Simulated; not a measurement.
Level of theory: DFT PBE, scalar-relativistic, plane waves, PAW. Settings: cutoff 420 eV, Γ-centred meshes spaced at most about 0.3 Å⁻¹, and about 0.25 Å⁻¹ or finer for metals (2π included), Gaussian smearing. No spin polarisation.

These are static total energies at zero pressure.

Compare these two cells of HfBiO6, each relaxed at this level.

A. Space group P3m1 (No. 156), trigonal, a = 3.360 Å, c = 15.690 Å. Hf is surrounded by 6 O at 2.15 Å; around Bi lie 6 O at 2.25 Å; around O on its first site lie 3 Bi at 2.25 Å; around O on its second site lie 3 Bi at 2.25 Å; O on its third site is surrounded by 1 O at 1.22 Å; 3 more sites not described.

B. Space group Amm2 (No. 38), orthorhombic, a = 7.202 Å, b = 3.578 Å, c = 6.807 Å. Hf is surrounded by 9 O at 2.14–2.40 Å; Bi is surrounded by 3 O at 2.14–2.19 Å and 6 O at 2.56–2.57 Å; around O on a site of symmetry mm2 lie 3 Bi at 2.14–2.19 Å; around O on a second site of symmetry mm2 lie 3 Hf at 2.14–2.19 Å, 2 O at 2.45 Å and 8 O at 2.60–2.68 Å; O on a site of symmetry m has 1 O at 1.44 Å, 2 Hf at 2.40 Å, 1 O at 2.45 Å, 1 Bi at 2.56 Å and 7 O at 2.68–2.84 Å; 1 more site not described.

Question: Which is lower in energy, and by how much?

Answer: B is lower, by 38 meV/atom. A has space group P3m1 (No. 156), 19.2 Å³/atom and no gap on its mesh; B has space group Amm2 (No. 38), 11.0 Å³/atom and no gap. Counting O atoms around Bi and Hf (those within 1.25 times the shortest such distance or 1.15 times the sum of covalent radii, 1.27 where that leaves under three; a plus sign parts nearer from farther groups), A has Hf 6, Bi 6 and B has Hf 9, Bi 3+6. A and B both hold O–O pairs. Both come from invented guesses.

Weakly bound directions are ill-defined at this level, which has no dispersion term (P3m1), and this can change margins and order among such cells. Spin–orbit coupling, which can matter for Bi and Hf, is left out. In P3m1, Amm2 an odd number of electrons in the primitive cell allows no gap without spin; a larger cell or a magnetic state could open one. A magnetic state wasn't ruled out in cells without spin, among them P3m1, Amm2. Cells relaxed within their symmetry can be saddle points.
